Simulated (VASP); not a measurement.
Cu2O, 3 atoms in the cell. Symmetry: I4/mmm, No. 139, tetragonal system. Conventional cell: a = 3.601 Å, b = 3.601 Å, c = 5.277 Å, α = 90.00°, β = 90.00°, γ = 90.00°. O (site symmetry 4/mmm) has 8 Cu at 2.23 Å as nearest neighbours. Around Cu (site symmetry -4m2) lie 4 O at 2.23 Å and 4 Cu at 2.55 Å. The cell was built by a generator and needn't be a form met in nature. The cell isn't the ideal one: uniaxial_x strain +3.6%.

| Item | Value |
| --- | --- |
| Program | VASP 6.6.1 |
| Task | single point |
| Functional | PBE |
| Potentials or basis | VASP PAW PBE potentials, release 64 (O, Cu) |
| Cutoff | 520 eV |
| k mesh | 8 × 8 × 8 |
| Occupations | fermi-dirac, width 0.02 eV |
| Spin | no spin polarisation |
| Dipole correction | no |
| Further INCAR settings | ALGO = Fast; EDIFF = 1e-06; NBANDS = 21 |

Potentials or basis: VASP PAW PBE potentials, release 64 (O, Cu).

Command:

```bash
$ cat potpaw_PBE.64/O/POTCAR potpaw_PBE.64/Cu/POTCAR > POTCAR
$ mpirun -np 1 vasp_std > vasp.out
```

Hardware: 1 thread of Intel(R) Xeon(R) Platinum 8375C CPU @ 2.90GHz (Ice Lake) (shared host).

Task: How long does it take, and how much memory?

Result: Run time: 78 s on 1 thread of Intel(R) Xeon(R) Platinum 8375C CPU @ 2.90GHz (Ice Lake), with other jobs on the host, peak memory 0.17 GiB. Counts: scf iterations 16, k points 59.
